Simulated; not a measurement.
## YSb: frozen-core PAW against all-electron methods

```yaml
crystal:
  lattice:
    - [5.28521, 0.00000, 0.00000]
    - [-2.64261, 4.57713, 0.00000]
    - [0.00000, 0.00000, 6.12878]
  atoms:
    - { symbol: Y, position: [0.33333, 0.66667, 0.93800] }
    - { symbol: Y, position: [0.66667, 0.33333, 0.43800] }
    - { symbol: Sb, position: [0.33333, 0.66667, 0.43800] }
    - { symbol: Sb, position: [0.66667, 0.33333, 0.93800] }
```

Atoms are numbered in the order listed.

The cell was built from the wurtzite type and relaxed in the same program, and has space group P6_3/mmc; it needn't be a known or the stable phase. The relaxation left the symmetry of that type.

Spin–orbit coupling is left out, though it moves levels of the heavy atoms by tenths of an eV or more.

Levels of theory: DFT, PBE, PAW with the program's default frozen-core files, scalar-relativistic; DFT, PBE, all-electron PAW with datasets made for the crystal, scalar-relativistic; DFT, PBE, all-electron LAPW, scalar-relativistic.

For PAW: a Γ-centred 8×8×5 k mesh, Fermi–Dirac smearing of 0.05 eV, cutoff 420 eV, no spin polarisation. The crystal-made all-electron datasets (AE datasets) take a cutoff of 240 eV at this cell. LAPW targets a basis error of 0.5 meV/atom. The runs share mesh, smearing and spin set-up. Plane-wave (PAW) pressures include the program's estimate of the Pulay term.

Stress and pressure are positive in compression.

Spin–orbit coupling is left out, which moves gradients at and beside heavy atoms by some per cent and at worst by a factor of two.

In a metal, gradients converge slowly with the k mesh: the values move by tens of per cent from one mesh to another, at times in sign, so only the comparison on one mesh counts.

Levels count from the Fermi level.

```csv
quantity,PAW,AE datasets,LAPW
pressure (GPa),0.00,0.01,0.01
highest filled level at H (eV),-1.341,-1.341,-1.341
lowest empty level at H (eV),1.066,1.066,1.066
highest filled level at Γ (eV),-1.596,-1.596,-1.596
lowest empty level at Γ (eV),0.601,0.601,0.601
highest filled level at L (eV),-1.597,-1.597,-1.597
lowest empty level at L (eV),1.312,1.312,1.312
field gradient Vzz at Y1 (10²¹ V/m²),-4.97,-4.92,–
field gradient Vzz at Sb3 (10²¹ V/m²),-0.96,-0.99,–
```

Cost: 3 timed runs behind this (inputs of 4 atoms) took 41 to 89 s of wall time each, on one thread (processor not recorded). The program was a development build.
